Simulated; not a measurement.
# ThIn₃ in the AuCu3-type structure

The computed numbers are results of HSE06, scalar-relativistic (no spin polarisation) in a plane-wave PAW code at 420 eV, Γ-centred 4×4×4 mesh, 0.05 eV Gaussian smearing. The datasets are the program's generated set soft_2.

```cif
data_structure
_symmetry_space_group_name_H-M 'P 1'
_symmetry_Int_Tables_number 1
_cell_length_a 4.8673
_cell_length_b 4.8673
_cell_length_c 4.8673
_cell_angle_alpha 90.000
_cell_angle_beta 90.000
_cell_angle_gamma 90.000
_cell_volume 115.31
loop_
_atom_site_label
_atom_site_type_symbol
_atom_site_fract_x
_atom_site_fract_y
_atom_site_fract_z
_atom_site_occupancy
Th1 Th 0.00000 0.00000 0.00000 1
In1 In 0.00000 0.50000 0.50000 1
In2 In 0.50000 0.50000 0.00000 1
In3 In 0.50000 0.00000 0.50000 1
```

The start was a prototype's sites filled with these elements; the Crystallography Open Database holds the compound in this structure.

At this volume the pressure is -5.7 GPa, so the search was stopped short, and this level's equilibrium lies at a smaller volume.

Path: Γ–X–M–Γ–R–X | R–M, with Γ = (0.000, 0.000, 0.000), X = (0.000, 0.500, 0.000), M = (0.500, 0.500, 0.000), R = (0.500, 0.500, 0.500) in reciprocal vectors of the calculation's cell.

Q: Is it a metal or an insulator, and if it has a gap, where are the band edges on this path?

A: A metal: bands cross the Fermi level.

Levels between -5 and 3 eV from the Fermi level at the path's named points:
```tsv
point	below E_F (eV)	above E_F (eV)
Γ	-3.61 -3.61 -1.36 -1.36 -1.36	1.58 1.58 1.58 1.81 1.81 1.81 2.81 2.90
X	-2.29 -1.88 -1.88 -1.62	0.97 0.97 1.57 1.85 1.92 2.71 2.98 2.98
M	-4.02 -0.96 -0.96	1.26 1.26 1.50 1.50 2.43 2.62 2.75 2.75 2.94
R	-3.46 -1.83 -1.83 -1.83	2.01 2.64 2.64 2.64 2.80 2.80 2.80
```

The calculation's cell holds 51 valence electrons, an odd number. Without magnetic order each band takes two, so one stays part-filled and the crystal must be a metal. (Only strong correlation, outside this picture, could make a Mott insulator of it.)

Spin–orbit coupling, which matters for such heavy elements, is left out. Pressures of hybrids are less tightly converged. For a metal under a hybrid functional this mesh is coarse.

Time and hardware: the HSE06 single point behind this (4 atoms in its input) took 2.5 min (wall time) on 4 threads of Intel Xeon 6975P-C (Granite Rapids), with a peak memory of 1.8 GiB. Launch command: `dft run input.yaml --threads 4 --pin off --max-ram 8192MiB --backend cpu --events-out ev --progress --plain --runs-dir out`. The host was shared, so the time is rough. The program was a development build.
